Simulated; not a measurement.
Input

```yaml
crystal:
  lattice:
    - [2.4458476632, 0.0, 0.0]
    - [-1.2229238316, 2.1181662101, 0.0]
    - [0.0, 0.0, 4.034346948]
  atoms:
    - { symbol: Ni, position: [0.3333333333, 0.6666666667, 0.25] }
    - { symbol: Ni, position: [0.6666666667, 0.3333333333, 0.75] }
hamiltonian:
  xc: r2scan
  pseudopotentials:
    kind: paw_fr
    paw:
      Ni: "pseudopotentials/Ni.paw"
basis:
  ecutwfc: 500
  fft_grid_basis: typed
kpoints:
  mp_grid: { grid: [15, 15, 8], shift: [0, 0, 0] }
magnetization:
  noncollinear: true
  spin_orbit: true
scf:
  occupations: { method: fermi_dirac, width: 0.1 }
output:
  write_density: true
  write_potential: true
  elf: true
  volumetric_format: npy
```

Output

```
Engine: dft, x86_64-unknown-linux-gnu
Pseudopotentials: kind: paw_fr
Pseudopotential: Ni, paw_fr, valence charge 18, recommended cutoff 500 eV (meta_gga) 
Functional definition: r2SCAN
  parameter k0 = 0.174
  parameter k1 = 0.065
  parameter a1 = 4.9479
  exchange = r2scan_x(k0 = k0, k1 = k1, a1 = a1)
  correlation = r2scan_c
non-collinear run that drives no moment, with spin-orbit: no starting moment large enough to seed its density (crystal.atoms[].spin), no starting occupations that ask for one, no magnetisation constraint and no magnetic field, so the semilocal B_xc is pinned to zero
Crystal: 2 atoms, lattice volume = 20.901 Å³
Basis set: ecut = 500 eV, 549 PW (Γ), exchange–correlation on 72×72×120 points (64 copies of the dense FFT grid, shifted against one another)
Bands: 44, of which v1, the nominal top of the filled ones, is band 36 counted from 1 (35 counted from 0)
Symmetry: 24 space group operations + 24 with time reversal
Magnetic group: BNS 194.264 (UNI 1494), of the structure as read, at distance tolerance 2.8e-5 Å
k-points: 135 of 1800
Projection manifold: j_resolved (fully-relativistic pseudo-atomic orbitals)
Non-local potential: Ni, projectors of the file, l = 0: 3, l = 1: 4, l = 2: 6, l = 3: 2
PAW form: soft (Blöchl's): semilocal exchange-correlation on the pseudo side does not see the compensation charge
PAW frozen core: Ni, regenerated for the run's functional (the file was generated under x = pbe(κ = 0.804, μ = 0.2195149727645171), c = pbe(β = 0.06672455060314922))
PAW one-centre angular grid: Ni, 590 points (default); XC on 160 Gauss nodes
Initial density: superposition of atomic densities (chi_scale 0.1, normalization cell)
Initial wavefunctions: pseudopotential atomic-orbital guess
Functional: x = r2scan, c = r2scan; τ floored in thin density (d = 2e-4 eV/Å³)
iter 1 solved again at ethr=6.64e-4 eV; its pass at ethr=3.10e-3 eV (dr2=2.39e-1 eV) is discarded
SCF iter   1: F=—  HF=-11687.134120 eV  |F-HF|=—  |Δ(HF+E_count)|=         —  Δρ=4.70e-2  dr2=2.24e-1  dr2_τ=1.48e-2  dr2_m=0.00e0 (ungated)  ethr=6.64e-4  |M|=0.00e0 ∫|m|=0.00e0 μB  |m|>n=0.0e0 m-floor=0.0e0 τ_xc=0.0e0  β_m=0.30  ⟨swp⟩=1.3  Hψ=19042  notcnv=0
SCF iter   2: F=—  HF=-11687.302735 eV  |F-HF|=—  |Δ(HF+E_count)|=   1.69e-1  Δρ=2.98e-2  dr2=9.80e-2  dr2_τ=7.96e-4  dr2_m=0.00e0 (ungated)  ethr=6.22e-4  |M|=0.00e0 ∫|m|=0.00e0 μB  |m|>n=0.0e0 m-floor=0.0e0 τ_xc=0.0e0  β_m=0.61  ⟨swp⟩=3.5  Hψ=5371  notcnv=0
SCF iter   3: F=—  HF=-11687.321904 eV  |F-HF|=—  |Δ(HF+E_count)|=   1.92e-2  Δρ=1.01e-2  dr2=1.25e-2  dr2_τ=4.63e-5  dr2_m=0.00e0 (ungated)  ethr=2.72e-4  |M|=0.00e0 ∫|m|=0.00e0 μB  |m|>n=0.0e0 m-floor=0.0e0 τ_xc=0.0e0  β_m=0.62  ⟨swp⟩=3.0  Hψ=5909  notcnv=0
SCF iter   4: F=—  HF=-11687.320888 eV  |F-HF|=—  |Δ(HF+E_count)|=   1.02e-3  Δρ=1.09e-2  dr2=1.29e-2  dr2_τ=7.61e-6  dr2_m=0.00e0 (ungated)  ethr=3.46e-5  |M|=0.00e0 ∫|m|=0.00e0 μB  |m|>n=0.0e0 m-floor=0.0e0 τ_xc=0.0e0  β_m=0.50  ⟨swp⟩=2.3  Hψ=5185  notcnv=0
SCF iter   5: F=—  HF=-11687.320463 eV  |F-HF|=—  |Δ(HF+E_count)|=   4.25e-4  Δρ=3.99e-3  dr2=1.71e-3  dr2_τ=3.96e-6  dr2_m=0.00e0 (ungated)  ethr=3.46e-5  |M|=0.00e0 ∫|m|=0.00e0 μB  |m|>n=0.0e0 m-floor=0.0e0 τ_xc=0.0e0  β_m=0.75  ⟨swp⟩=2.4  Hψ=4236  notcnv=0
SCF iter   6: F=—  HF=-11687.320576 eV  |F-HF|=—  |Δ(HF+E_count)|=   1.13e-4  Δρ=1.16e-3  dr2=1.38e-4  dr2_τ=2.81e-7  dr2_m=0.00e0 (ungated)  ethr=4.76e-6  |M|=0.00e0 ∫|m|=0.00e0 μB  |m|>n=0.0e0 m-floor=0.0e0 τ_xc=0.0e0  β_m=0.67  ⟨swp⟩=2.3  Hψ=4389  notcnv=0
SCF iter   7: F=—  HF=-11687.320578 eV  |F-HF|=—  |Δ(HF+E_count)|=   1.38e-6  Δρ=4.32e-4  dr2=2.26e-5  dr2_τ=3.18e-8  dr2_m=0.00e0 (ungated)  ethr=3.85e-7  |M|=0.00e0 ∫|m|=0.00e0 μB  |m|>n=0.0e0 m-floor=0.0e0 τ_xc=0.0e0  β_m=0.83  ⟨swp⟩=2.3  Hψ=5039  notcnv=0
SCF iter   8: F=—  HF=-11687.320574 eV  |F-HF|=—  |Δ(HF+E_count)|=   3.70e-6  Δρ=7.21e-5  dr2=5.94e-7  dr2_τ=1.03e-9  dr2_m=0.00e0 (ungated)  ethr=6.26e-8  |M|=0.00e0 ∫|m|=0.00e0 μB  |m|>n=0.0e0 m-floor=0.0e0 τ_xc=0.0e0  β_m=0.89  ⟨swp⟩=2.2  Hψ=4451  notcnv=0
SCF iter   9: F=-11687.320574 eV  HF=-11687.320574 eV  |F-HF|=1.98e-10  |Δ(HF+E_count)|=   7.43e-8  Δρ=1.24e-6  dr2=5.89e-11  dr2_τ=1.30e-11  dr2_m=0.00e0 (ungated)  ethr=2.78e-10  |M|=0.00e0 ∫|m|=0.00e0 μB  |m|>n=0.0e0 m-floor=0.0e0 τ_xc=0.0e0  ⟨swp⟩=6.0  Hψ=11879  notcnv=0
SCF 1 converged in 9 iterations: F = -11687.320574 eV  dr2 = 5.89e-11
SCF converged after 9 iterations
Magnetization: |M| = 0.0000 μB,  M = (+0.0000, +0.0000, +0.0000) μB
Absolute magnetization: 0.0000 μB (∫|m|)
  site 0: m = (+0.0000, +0.0000, +0.0000) μB, |m| = 0.0000 μB  (R = 1.01 Å)
  site 1: m = (+0.0000, +0.0000, +0.0000) μB, |m| = 0.0000 μB  (R = 1.01 Å)
Free energy (F): -11687.320574 eV
Harris-Foulkes:  -11687.320574 eV  (|F-HF|=1.98e-10)
Internal energy: -11687.144137 eV  (E = F + TS)
E sigma→0 (E₀):  -11687.232356 eV
Entropy (-TS):   -0.176436 eV (-88.218 meV/atom)
Fermi energy:    18.715163 eV
--- Per-component energies (eV) ---
  E_band       = -587.102566
  E_kinetic    = 565.960178
  E_local      = -6759.448207  (includes V_loc(G=0)·N_el)
  E_nonlocal   = 1281.750396
  E_hartree    = 2832.289925
  E_xc         = -157.860415
  E_vxc        = -234.305004  (∫ρ·V_xc dr)
  E_paw        = -3286.066858  (= ΣΔE_a)
  E_vpaw       = -1122.979803  (= ΣTr[D̂ρ^β])
  E_aug_tail   = 0.000486  (compensation charges beyond the density's cutoff)
  E_vtau       = 17.340111  (kinetic-family band-sum trace: ∫τ·v_τ [+ j·A + Jᵃ·Aᵃ] dr)
  E_ewald      = -6163.169219
  E_core_change = -0.600424  (= ΣΔE_core)
  E_smearing   = -0.176436  (= −TS)
  E_closure    = 0.000000  (closes the sum)
  Σ components = -11687.320574   (vs F -11687.320574, Δ=0.00e0)
--- Band table (eV; the first three rows and the last of 135) ---
  k-point 0: bands = ["-88.0177", "-88.0177", "-87.9774", "-87.9774", "-48.3791", "-48.3791", "-48.2743", "-48.2743", "-46.2541", "-46.2541", "-46.1249", "-46.1249", "-46.0879", "-46.0879", "-46.0657", "-46.0657", "9.1149", "9.1149", "13.8391", "13.8391", "16.6311", "16.6311", "16.6341", "16.6341", "16.8185", "16.8185", "16.9177", "16.9177", "17.1178", "17.1178", "17.4462", "17.4462", "17.5414", "17.5414", "18.2471", "18.2471", "18.4552", "18.4552", "18.5640", "18.5640", "25.1606", "25.1606", "42.5029", "42.5029"]
  k-point 1: bands = ["-88.0161", "-88.0161", "-87.9789", "-87.9789", "-48.3749", "-48.3749", "-48.2781", "-48.2781", "-46.2472", "-46.2472", "-46.1235", "-46.1235", "-46.0893", "-46.0893", "-46.0731", "-46.0731", "9.2767", "9.2767", "13.7390", "13.7390", "16.5887", "16.5887", "16.6087", "16.6087", "16.7829", "16.7829", "16.8852", "16.8852", "17.0767", "17.0767", "17.5351", "17.5351", "17.6164", "17.6164", "17.7264", "17.7264", "18.4508", "18.4508", "18.5505", "18.5505", "26.0737", "26.0737", "42.4200", "42.4200"]
  k-point 2: bands = ["-88.0118", "-88.0118", "-87.9833", "-87.9833", "-48.3632", "-48.3632", "-48.2891", "-48.2891", "-46.2274", "-46.2274", "-46.1195", "-46.1195", "-46.0942", "-46.0942", "-46.0933", "-46.0933", "9.7532", "9.7532", "13.3408", "13.3408", "16.4792", "16.4792", "16.5685", "16.5685", "16.7271", "16.7271", "16.7996", "16.7996", "16.8422", "16.8422", "16.9782", "16.9782", "17.7372", "17.7372", "17.8006", "17.8006", "18.4159", "18.4159", "18.5006", "18.5006", "28.2268", "28.2268", "40.4897", "40.4897"]
  k-point 134: bands = ["-87.9646", "-87.9646", "-87.9646", "-87.9646", "-48.4089", "-48.4089", "-48.4068", "-48.4068", "-46.2953", "-46.2953", "-46.2582", "-46.2582", "-46.1878", "-46.1878", "-46.1529", "-46.1529", "15.3637", "15.3637", "15.3731", "15.3731", "15.4134", "15.4134", "15.4386", "15.4386", "16.1029", "16.1029", "16.2133", "16.2133", "17.3352", "17.3352", "17.4779", "17.4779", "18.5812", "18.5812", "18.6114", "18.6114", "24.8258", "24.8258", "24.8442", "24.8442", "26.4663", "26.4663", "26.4940", "26.4940"]
```

Launched by

```sh
dft run input.yaml --threads 1 --pin off --max-ram 3584MiB --backend cpu --events-out ev --progress --plain --runs-dir out
```

On 1 thread of Intel(R) Xeon(R) Platinum 8259CL CPU @ 2.50GHz (Skylake/Cascade Lake) (shared host) this took about 65 s of wall time and 64 s of CPU time.
